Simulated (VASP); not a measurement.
# CaSe in VASP: relaxation of the atoms with PBE

Aim: the relaxation of the atoms of CaSe with PBE.

Program: VASP 6.6.1. These are calculated values, not measurements. Logs are shortened: lines on timing, memory, paths and dates and some standing lists are left out, and cuts for length are marked.

**1. The slab as given**

The cell holds a slab with vacuum, 4 atoms: a = 4.218 Å, b = 4.218 Å, c = 16.983 Å, α = 90.00°, β = 90.00°, γ = 90.00°.

The cell was built by a generator and needn't be a form met in nature.

**2. Relaxation of the atoms, PBE**

File INCAR:

```
SYSTEM = CaSe
  PREC = Accurate
  ENCUT = 520
  EDIFF = 1E-6
  ISMEAR = 0
  SIGMA = 0.03
  LREAL = .False.
  LASPH = .True.
  NELM = 120
  ALGO = Normal
  ISIF = 2
  LWAVE = .False.
  LCHARG = .False.
  LDIPOL = .True.
  IDIPOL = 3
  DIPOL = 0.5 0.5 0.500
  GGA = PE
  IBRION = 2
  NSW = 90
  EDIFFG = -0.01
  KPAR = 2
```

File KPOINTS:

```
Automatic mesh
0
Gamma
  6 6 1
  0 0 0
```

File POSCAR:

```
CaSe
1.0
    4.2181464700      0.0000000000      0.0000000000
    0.0000000000      4.2181464700      0.0000000000
    0.0000000000      0.0000000000     16.9826800000
Ca Se
2 2
Direct
    0.0000000000      0.0000000000      0.4121846500
    0.5000000000      0.5000000000      0.5878153500
    0.5000000000      0.5000000000      0.4121846500
    0.0000000000      1.0000000000      0.5878153500
```

Potentials or basis: VASP PAW PBE potentials, release 64 (Ca_sv, Se).

The run is started by

```console
$ cat potpaw_PBE.64/Ca_sv/POTCAR potpaw_PBE.64/Se/POTCAR > POTCAR
$ mpirun -np 2 vasp_std > vasp.out
```

OUTCAR:

```text
SYSTEM = CaSe
   PREC = Accurate
   ENCUT = 520
   EDIFF = 1E-6
   ISMEAR = 0
   LREAL = .False.
   LASPH = .True.
   NELM = 120
   ISIF = 2
   GGA = PE
   IBRION = 2
   NSW = 90
   EDIFFG = -0.01

 ion  position               nearest neighbor table
   1  0.000  0.000  0.412-   3 2.98   3 2.98   3 2.98   3 2.98   4 2.98
   2  0.500  0.500  0.588-   4 2.98   4 2.98   4 2.98   4 2.98   3 2.98
   3  0.500  0.500  0.412-   1 2.98   1 2.98   1 2.98   1 2.98   2 2.98
   4  0.000  0.000  0.588-   2 2.98   2 2.98   2 2.98   2 2.98   1 2.98

  LATTYP: Found a simple tetragonal cell.
 ALAT       =     4.2181464700
 C/A-ratio  =     4.0261001179

  Lattice vectors:

 A1 = (   4.2181464700,   0.0000000000,   0.0000000000)
 A2 = (   0.0000000000,   4.2181464700,   0.0000000000)
 A3 = (   0.0000000000,   0.0000000000,  16.9826800000)

Analysis of symmetry for initial positions (statically):
=====================================================================
 Subroutine PRICEL returns:
 Original cell was already a primitive cell.

 Routine SETGRP: Setting up the symmetry group for a
 simple tetragonal supercell.

 Subroutine GETGRP returns: Found 16 space group operations
 (whereof  8 operations were pure point group operations)
 out of a pool of 16 trial point group operations.

The static configuration has the point symmetry C_4v.
 The point group associated with its full space group is D_4h.

Analysis of symmetry for dynamics (positions and initial velocities):
=====================================================================
 Subroutine PRICEL returns:
 Original cell was already a primitive cell.

 Routine SETGRP: Setting up the symmetry group for a
 simple tetragonal supercell.

 Subroutine GETGRP returns: Found 16 space group operations
 (whereof  8 operations were pure point group operations)
 out of a pool of 16 trial point group operations.

The dynamic configuration has the point symmetry C_4v.
 The point group associated with its full space group is D_4h.

 Subroutine INISYM returns: Found 16 space group operations
 (whereof  8 operations are pure point group operations),
 and found     1 'primitive' translations

----------------------------------------------------------------------------------------

                                     Primitive cell

  volume of cell :     302.1687

  direct lattice vectors                    reciprocal lattice vectors
     4.218146470  0.000000000  0.000000000     0.237070952  0.000000000  0.000000000
     0.000000000  4.218146470  0.000000000     0.000000000  0.237070952  0.000000000
     0.000000000  0.000000000 16.982680000     0.000000000  0.000000000  0.058883521

  length of vectors
     4.218146470  4.218146470 16.982680000     0.237070952  0.237070952  0.058883521

  position of ions in fractional coordinates (direct lattice)
     0.000000000  0.000000000  0.412184650
     0.500000000  0.500000000  0.587815350
     0.500000000  0.500000000  0.412184650
     0.000000000  0.000000000  0.587815350

  ion indices of the primitive-cell ions
   primitive index   ion index
                 1           1
                 2           2
                 3           3
                 4           4

----------------------------------------------------------------------------------------

 KPOINTS: Automatic mesh

Automatic generation of k-mesh.
 Grid dimensions read from file:
 generate k-points for:    6    6    1

 Generating k-lattice:

  Cartesian coordinates                     Fractional coordinates (reciprocal lattice)
     0.039511825  0.000000000  0.000000000     0.166666667  0.000000000  0.000000000
     0.000000000  0.039511825  0.000000000     0.000000000  0.166666667  0.000000000
     0.000000000  0.000000000  0.058883521     0.000000000  0.000000000  1.000000000

  Length of vectors
     0.039511825  0.039511825  0.058883521

  Shift w.r.t. Gamma in fractional coordinates (k-lattice)
     0.000000000  0.000000000  0.000000000

 Subroutine IBZKPT returns following result:
 ===========================================

 Found     10 irreducible k-points:

 Following reciprocal coordinates:
            Coordinates               Weight
  0.000000  0.000000  0.000000      1.000000
  0.166667  0.000000  0.000000      4.000000
  0.333333  0.000000  0.000000      4.000000
  0.500000  0.000000  0.000000      2.000000
  0.166667  0.166667  0.000000      4.000000
  0.333333  0.166667  0.000000      8.000000
  0.500000  0.166667  0.000000      4.000000
  0.333333  0.333333  0.000000      4.000000
  0.500000  0.333333  0.000000      4.000000
  0.500000  0.500000  0.000000      1.000000
   k-points           NKPTS =     10   k-points in BZ     NKDIM =     10   number of bands    NBANDS=     20
   number of dos      NEDOS =    301   number of ions     NIONS =      4
   total plane-waves  NPLWV = 129024
   dimension x,y,z NGX =    32 NGY =   32 NGZ =  126
   dimension x,y,z NGXF=    64 NGYF=   64 NGZF=  252
   ions per type =               2   2
   NGX,Y,Z   is equivalent  to a cutoff of  12.61, 12.61, 12.33 a.u.
   NGXF,Y,Z  is equivalent  to a cutoff of  25.22, 25.22, 24.67 a.u.
 SYSTEM =  CaSe
   PREC   = accura    normal or accurate (medium, high low for compatibility)
   ISTART =      0    job   : 0-new  1-cont  2-samecut
   ICHARG =      2    charge: 1-file 2-atom 10-const
   ISPIN  =      1    spin polarized calculation?
   LNONCOLLINEAR =      F non collinear calculations
   LSORBIT =      F    spin-orbit coupling
   LASPH  =      T    aspherical Exc in radial PAW
   ENCUT  =  520.0 eV  38.22 Ry    6.18 a.u.   7.84  7.84 31.58*2*pi/ulx,y,z
   NELM   =    120;   NELMIN=  2; NELMDL= -5     # of ELM steps
   EDIFF  = 0.1E-05   stopping-criterion for ELM
   LREAL  =      F    real-space projection
   EDIFFG = -.1E-01   stopping-criterion for IOM
   NSW    =     90    number of steps for IOM
   IBRION =      2    ionic relax: 0-MD 1-quasi-New 2-CG
   NFREE  =      1    steps in history (QN), initial steepest desc. (CG)
   ISIF   =      2    stress and relaxation
   ISYM   =      2    0-nonsym 1-usesym 2-fastsym
   POTIM  = 0.5000    time-step for ionic-motion
   TEBEG  =    0.0;   TEEND  =   0.0 temperature during run
   PSTRESS=    0.0 pullay stress
   NELECT =      32.0000    total number of electrons
   NUPDOWN=      -1.0000    fix difference up-down
   EMIN   =  10.00;   EMAX   =-10.00  energy-range for DOS
   EFERMI =   0.00;   METHOD = LEGACY
   ISMEAR =     0;   SIGMA  =   0.03  broadening in eV -4-tet -1-fermi 0-gaus
   EFERMI_NEDOS =   21; number of points for ismear=-14 and -15
   IALGO  =     38    algorithm
   IMIX   =      4    mixing-type and parameters
     AMIX     =   0.40;   BMIX     =  1.00
     AMIX_MAG =   1.60;   BMIX_MAG =  1.00
  volume/ion in A,a.u.               =      75.54       509.78
  Fermi-wavevector in a.u.,A,eV,Ry     =   0.774536  1.463661  8.162218  0.599906
  Thomas-Fermi vector in A             =   1.876613
   LORBIT       =      0    0 simple, 1 ext, 2 COOP (PROOUT), +10 PAW based schemes
   GGA     = PE    functional components
   LHFCALC =     F    Hartree Fock is set to
   AEXX    =    0.0000 exact exchange contribution
   IVDW    =     0    specifies the selected vdW correction
   LEPSILON=     F    determine dielectric tensor
   LRPA    =     F    only Hartree local field effects (RPA)
 conjugate gradient relaxation of ions
 non-spin polarized calculation
 Gauss-broadening in eV      SIGMA  =   0.03
  energy-cutoff  :      520.00
  volume of cell :      302.17
 maximum number of plane-waves:      8176
 NGX is ok and might be reduce to    32
   NGX = 15   NGY = 15   NGZ = 63

--------------------------------------- Ionic step        1  -------------------------------------------

 number of electron      31.9999991 magnetization

 Free energy of the ion-electron system (eV)
  ---------------------------------------------------
  ext. energy  EPLUGINS =         0.00000000
  ---------------------------------------------------
  free energy    TOTEN  =       -18.11014931 eV

  energy without entropy =      -18.11014931  energy(sigma->0) =      -18.11014931

------------------------ aborting loop because EDIFF is reached ----------------------------------------

  FORCE on cell =-STRESS in cart. coord.  units (eV):
  Direction    XX          YY          ZZ          XY          YZ          ZX
  --------------------------------------------------------------------------------------
  -------------------------------------------------------------------------------------
  Total       -2.2017069     -2.2017069     -0.6839143      0.0000000      0.0000000      0.0000000
  in kB      -11.6740232    -11.6740232     -3.6262914      0.0000000      0.0000000      0.0000000
  external PRESSURE =      -8.9914459 kB  Pullay stress =       0.0000000 kB
[... 215 lines left out ...]
--------------------------------------- Ionic step        7  -------------------------------------------

 number of electron      31.9999992 magnetization

 dipolmoment           0.000000      0.000000      0.000000 electrons x Angstroem

------------------------ aborting loop because EDIFF is reached ----------------------------------------

  FORCE on cell =-STRESS in cart. coord.  units (eV):
  Direction    XX          YY          ZZ          XY          YZ          ZX
  --------------------------------------------------------------------------------------
  -------------------------------------------------------------------------------------
  Total       -1.9946568     -1.9946568      0.0582947      0.0000000      0.0000000      0.0000000
  in kB      -10.5761893    -10.5761893      0.3090938      0.0000000      0.0000000      0.0000000
  external PRESSURE =      -6.9477616 kB  Pullay stress =       0.0000000 kB
[... 25 lines left out ...]
--------------------------------------- Ionic step        8  -------------------------------------------

 number of electron      31.9999992 magnetization

 dipolmoment           0.000000      0.000000     -0.000000 electrons x Angstroem

 Free energy of the ion-electron system (eV)
  ---------------------------------------------------
  ext. energy  EPLUGINS =         0.00000000
  ---------------------------------------------------
  free energy    TOTEN  =       -18.18940308 eV

  energy without entropy =      -18.18940308  energy(sigma->0) =      -18.18940308

 E-fermi :  -2.2523     XC(G=0):  -3.9120

 val. band max:       -2.4307375162   @ k =   0.0000   0.0000   0.0000
 cond. band min:       0.0427648655   @ k =   0.0000   0.0000   0.0000
 fundamental gap:      2.4735023818
 Fermi energy:        -2.2523428793

 k-point     1 :       0.0000    0.0000    0.0000
  band No.  band energies     occupation
      1     -42.3493      2.00000
      2     -42.3426      2.00000
      3     -23.4427      2.00000
      4     -23.3971      2.00000
      5     -23.3274      2.00000
      6     -23.3274      2.00000
[... 219 lines left out ...]
     19       2.5771      0.00000
     20       2.5771      0.00000

------------------------ aborting loop because EDIFF is reached ----------------------------------------

 vacuum level on the upper side and lower side of the slab       (xc-potential included)        -0.202        -0.202

  FORCE on cell =-STRESS in cart. coord.  units (eV):
  Direction    XX          YY          ZZ          XY          YZ          ZX
  --------------------------------------------------------------------------------------
  -------------------------------------------------------------------------------------
  Total       -2.0122200     -2.0122200     -0.0215971      0.0000000      0.0000000     -0.0000000
  in kB      -10.6693140    -10.6693140     -0.1145134      0.0000000      0.0000000     -0.0000000
  external PRESSURE =      -7.1510471 kB  Pullay stress =       0.0000000 kB
[... 19 lines left out ...]
  FREE ENERGIE OF THE ION-ELECTRON SYSTEM (eV)
  ---------------------------------------------------
  free  energy   TOTEN  =       -18.1894030770 eV

  energy  without entropy=      -18.1894030770  energy(sigma->0) =      -18.18940308

 reached required accuracy - stopping structural energy minimisation

 vacuum level on the upper side and lower side of the slab         2.321         2.321
```

Wall time 2.9 min (2 MPI ranks of Intel Xeon Platinum 8488C (Sapphire Rapids), shared host); peak memory 0.38 GiB.

What came out:

```yaml
Free_energy: -18.1894 eV
Energy_gained_by_relaxing: 19.8 meV/atom
Ionic_steps: 8
Band_gap_on_the_k_mesh: 2.47 eV, direct
```

Step by step:
| step | energy change (eV) | largest force (eV/Å) | pressure (GPa) |
| --- | --- | --- | --- |
| 1 | 0.0000 | 0.4543 | -0.90 |
| 2 | -0.0232 | 0.3843 | -0.86 |
| 3 | -0.0689 | 0.1604 | -0.75 |
| 4 | -0.0467 | 0.3528 | -0.55 |
| 5 | -0.0790 | 0.0334 | -0.68 |
| 6 | -0.0790 | 0.0302 | -0.68 |
| 7 | -0.0792 | 0.0163 | -0.69 |
| 8 | -0.0793 | 0.0017 | -0.72 |

Final structure:
```xyz
4
Lattice="4.2181 0.0000 0.0000 0.0000 4.2181 0.0000 0.0000 0.0000 16.9827" Properties=species:S:1:pos:R:3 pbc="T T T"
Ca    0.0000    0.0000    7.1333
Ca    2.1091    2.1091    9.8494
Se    2.1091    2.1091    6.9233
Se    0.0000    0.0000   10.0593
```
